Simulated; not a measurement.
The calculation used DFT PBE, scalar-relativistic, plane waves, PAW. All cells share a 420 eV cutoff and Γ-centred k meshes spaced at most about 0.3 Å⁻¹ (about 0.25 or finer for metals, 2π included). No spin polarisation.

Temperature and zero-point effects are left out.

**Question.** Which of these relaxed structures of RbS₃ is the lowest in energy?
A.

```xyz
4
Lattice="-2.1162 2.1162 5.0496 2.1162 -2.1162 5.0496 2.1162 2.1162 -5.0496" Properties=species:S:1:pos:R:3 pbc="T T T"
Rb    0.0000    0.0000    0.0000
S     0.0000    0.0000    5.0496
S     2.1162    0.0000    2.5248
S     0.0000    2.1162    2.5248
```

B.

```xyz
8
Lattice="5.6983 0.0000 0.0000 -2.8491 4.9348 0.0000 0.0000 0.0000 9.2387" Properties=species:S:1:pos:R:3 pbc="T T T"
Rb    0.0000    3.2899    2.3097
Rb    2.8491    1.6449    6.9291
S     0.0000    0.0000    2.3097
S     0.0000    0.0000    6.9291
S     0.0000    3.2899    5.9552
S     2.8491    1.6449    1.3358
S     0.0000    3.2899    7.9029
S     2.8491    1.6449    3.2835
```

**Answer.** B. The other, A, lies 0.31 eV/atom higher. Forms: B anti-Na3As type, P6_3/mmc; A I4/mmm. Counting S atoms around Rb (those within 1.25 times the shortest such distance or 1.15 times the sum of covalent radii; a plus sign parts nearer from farther groups): B has Rb 11; A has Rb 4+8. B holds S–S pairs (shortest 1.95 Å); in A the shortest S–S distance is 2.99 Å. Both come from invented guesses. Even the lowest of the cells shown lies +0.24 eV/atom against the elements.

In I4/mmm an odd number of electrons in the primitive cell allows no gap without spin; a larger cell or a magnetic state could open one. A magnetic state wasn't ruled out in cells without spin, among them P6_3/mmc, I4/mmm. Cells relaxed within their symmetry can be saddle points. Some structure types and database cells were kept out of the candidates from the start, so a known form may be missing.
